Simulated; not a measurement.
The computed numbers are results of PBE, scalar-relativistic (no spin polarisation) in a plane-wave PAW code at 420 eV, Γ-centred 10×10×8 mesh, 0.05 eV Gaussian smearing; PAW files: the program's generated set soft_2.

A compound XSb2 has these computed properties.

```json
{"Space group": "P-3m1 (No. 164)", "Conventional cell": "a = 4.188 Å, b = 4.188 Å, c = 5.052 Å, α = 90.00°, β = 90.00°, γ = 120.00°", "Volume": "25.59 Å³/atom", "Band gap": "zero (metallic)", "Density of states at the Fermi level": "0.55 states/(eV·atom)", "Bader charges": "X -0.66; Sb 0.33 e", "Formation energy from the elements (0 K, uncorrected)": "-0.04 eV/atom"}
```

Sites: X on 1a, Sb on 2d.

Question: Which element is X?
A. Hg
B. Ir
C. Au
D. Pt

Answer: C. X is Au, so the compound is AuSb2.

This is a trial structure; measured cells of the compound in the Crystallography Open Database are in space groups Pa-3, Fm-3m.

No spin–orbit coupling, a notable omission for heavy elements. The cell is a metal with an odd number of electrons, and spin polarisation wasn't tried.

Wall times with 3 atoms in the input, where recorded: PBE fixed-volume relaxation (7 runs), 14 to 36 s each; PBE single point, 33 s. They ran on 2 threads of Arm Neoverse V2. This isn't a like-for-like benchmark. The hosts were shared, and the program was a development build.
